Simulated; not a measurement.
## Two states of KRb₂OF₅

```
CELL_PARAMETERS angstrom
-0.01969 4.51351 4.49739
4.52276 0.00831 4.46939
4.55938 4.52213 -0.02830
ATOMIC_POSITIONS crystal
F 0.77940 0.24562 0.22905
F 0.24709 0.77316 0.23443
F 0.24506 0.77351 0.74901
F 0.77059 0.22838 0.75529
F 0.76017 0.76475 0.23502
K 0.50678 0.51257 0.49278
Rb 0.23739 0.26410 0.25407
Rb 0.75214 0.74438 0.75343
O 0.98698 0.00756 0.00149
```

Single point with PBE. Cutoff 420 eV, PAW datasets, 4×4×4 (shifted by 0.5, 0.5, 0.5 steps) k mesh, fermi-dirac filling (width 0.1 eV). The cell carries a charge of -2 e on a uniform background.

State A: no moments (collinear spin). State B: O9 up (collinear spin).

Problem. Which state is lower, and how do they differ?

Solution. State B is lower by 141.4 meV an atom at zero smearing; in free energy at this smearing B lies -124.3 meV an atom from A.

```tsv
state	free energy (meV/atom)	largest moment in a small sphere (μB)	net moment (μB/cell)	gap on mesh (eV)	pressure (GPa)	largest force (eV/Å)
A	124.3	0.00	0.00	metal	n/a	2.79
B	0.0	1.53	2.00	1.04	n/a	3.13
```

Origin: a cell with a point defect, so it need not be a known compound. Caveats: an odd or shifted mesh can miss the band edges, so this level's true gap may be smaller; atoms or cell far from equilibrium; charged cell with a uniform background; the input typed no starting moments; the Fermi level lies in a narrow band between gaps, which spin or distortion may split; the k mesh is coarse if the cell is a metal.

Timing: of two timed runs behind this (inputs of 9 atoms), the shorter needed 44 s of wall time and the longer 69 s, on 2 threads (processor not recorded). The program was a development build.
